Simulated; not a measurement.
Crystal: CuF2.

```xyz
6
Lattice="5.1879 0.0000 0.0000 0.0000 3.1803 0.0000 -0.0026 0.0000 3.6580" Properties=species:S:1:pos:R:3 pbc="T T T"
Cu    0.0000    0.0000    0.0000
Cu    2.5939    1.5901    0.0000
F     3.5680    0.0000    1.0568
F     0.9741    1.5901    1.0568
F     1.6173    0.0000    2.6012
F     4.2113    1.5901    2.6012
```

The cell comes from a database or a generator and needn't be the stable form of this composition.

The cell isn't the ideal one: another cell of the same crystal, with 6 atoms.

Base run:

```yaml
Program: an electronic-structure code
Functional: PBEsol
Potentials_or_basis: built-in PAW
Cutoff: 420 eV
Density_cutoff: 1680 eV
k_mesh: 4 × 6 × 5
Occupations: gaussian, width 0.05 eV
Spin: collinear spin, antiferromagnetic start
Starting_moments: "[0.6, -0.6, 0.0, 0.0, 0.0, 0.0] μB"
Hubbard_terms: Cu d U = 8 eV
```

Its results: band gap on the k mesh 2.59 eV; pressure 2.5 GPa; net moment 0.00 μB per cell; site moments Cu +0.80, -0.80; F +0.02, -0.02 μB; largest force 1.778 eV/Å.

Question: The run is repeated on the same cell with these changes: functional from PBEsol to LDA; hubbard terms from Cu d U = 8 eV to Cu d U = 7 eV. What comes out?

Answer: Band gap on the k mesh 1.95 eV; pressure -4.7 GPa; net moment 0.00 μB per cell; site moments Cu +0.76, -0.76; F +0.02, -0.02 μB; largest force 1.905 eV/Å.

Several settings changed at once, so the effect can't be laid on one alone.

Caveats: the magnetic or orbital state may not be the lowest; odd divisions of the mesh miss points on the zone boundary, where band edges often lie, so the gap on the mesh can be too wide; the PAW data sets come from PBE, with cores solved anew for the run's functional, which leaves a small shift of forces and pressure; forces of over 1 eV/Å show positions far from the minimum, so gaps and moduli don't describe the material at rest.

A k mesh can miss the band edges.

Not every run made on this cell is shown here.

Wall time of the runs with 6 atoms in the input: LDA+U single point, 36 s; PBEsol+U single point, 37 s. They ran on 2 threads of Arm Neoverse V2. Launch command: `dft run input.yaml --threads 2 --pin off --max-ram 5632MiB --backend cpu --events-out ev --progress --plain --runs-dir out`. This isn't a like-for-like benchmark. The hosts were shared with other jobs. The program was a development build.
